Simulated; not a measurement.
All numbers below come from an electronic-structure code, DFT PBE, scalar-relativistic, plane waves, PAW. All cells share a 420 eV cutoff and Γ-centred k meshes spaced at most about 0.3 Å⁻¹ (about 0.25 or finer for metals, 2π included). No spin polarisation.

Each guess is relaxed in cell and atoms at zero pressure, on a coarse mesh first where it starts far from rest and then on a converged one. The steps can't lower the symmetry of the start, but it can rise. Energies are static (0 K, no zero-point motion).

Two unrelaxed guesses for Ga3SbN2:

A.

```
CELL_PARAMETERS angstrom
4.37863 0.00000 0.00000
-2.18932 3.79201 0.00000
0.00000 0.00000 6.73408
ATOMIC_POSITIONS crystal
Ga 0.50000 0.00000 0.00000
Ga 0.00000 0.50000 0.00000
Ga 0.50000 0.50000 0.00000
Sb 0.00000 0.00000 0.50000
N 0.00000 0.00000 0.27593
N 0.00000 0.00000 0.72407
```

B.

```
CELL_PARAMETERS angstrom
5.80026 0.00000 0.00000
-2.90013 5.02317 0.00000
0.00000 0.00000 7.57849
ATOMIC_POSITIONS crystal
Ga 0.50000 0.00000 0.26766
Ga 0.00000 0.50000 0.26766
Ga 0.50000 0.50000 0.26766
Sb 0.00000 0.00000 0.59970
N 0.33333 0.66667 0.00912
N 0.66667 0.33333 0.00912
```

Question: Where do they end, and which end is lower?

Answer: B ends lower, by 0.89 eV/atom. A: P6/mmm at 18.6 Å³/atom → P6/mmm at 26.7 Å³/atom; B: P6mm at 36.8 Å³/atom → P6mm at 16.1 Å³/atom. The shortest distance is 1.94 Å (Sb–N) in the end of A and 1.96 Å (Ga–N) in the end of B. End of A. Conventional cell: a = 5.280 Å, c = 6.623 Å. Ga has 4 Ga at 2.64 Å and 4 N at 2.98 Å; around Sb lie 2 N at 1.94 Å; N has 1 Sb at 1.94 Å, 1 N at 2.74 Å and 6 Ga at 2.98 Å. End of B. Conventional cell: a = 5.916 Å, c = 3.188 Å. Around Ga lie 2 N at 1.96 Å, 2 N at 2.80 Å, 4 Ga at 2.96 Å and 2 Sb at 3.03 Å; Sb has 6 Ga at 3.03 Å and 2 Sb at 3.19 Å; N is surrounded by 3 Ga at 1.96 Å.

Ends held by symmetry can be saddle points. Neither end is the lowest form computed: that has space group P4/mmm (No. 123) and lies 13 meV/atom below the better end. Even the lowest of the cells shown lies +0.34 eV/atom against the elements. No dispersion correction is applied, so the spacing and binding between layers, chains or molecules are poorly described (P6/mmm), and this can change margins and order among such cells. These runs have no spin–orbit coupling, which can matter for Sb. Some structure types and database cells were kept out of the candidates from the start, so a known form may be missing.
